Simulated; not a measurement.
**Fe, simple cubic: geometry optimisation**

Level of theory: DFT, PBE, plane waves (420 eV) with PAW, scalar-relativistic.

k-point mesh 13×13×13, Fermi-Dirac smearing 0.05 eV, starting moments 2.50 μB. Cell and atoms relax.

Starting structure:

```xyz
1
Lattice="2.3343 0.0000 0.0000 0.0000 2.3343 0.0000 0.0000 0.0000 2.3343" Properties=species:S:1:pos:R:3 pbc="T T T"
Fe    0.0000    0.0000    0.0000
```

What cell does the relaxation end in?

Pm-3m (spin ignored) with a = 2.371 Å; 13.33 Å³ per atom against 12.72 at the start (4.8 %).

How much energy does the relaxation gain?

13.1 meV per atom.

Which magnetic state does it end in?

ferromagnetic, net 2.43 μB per atom; moments 2.40 μB.

Run time: the PBE relaxation behind this took 23 s (wall time) on one thread of Intel Xeon Platinum 8259CL (Skylake/Cascade Lake). The host was shared with other jobs. The program was a development build.
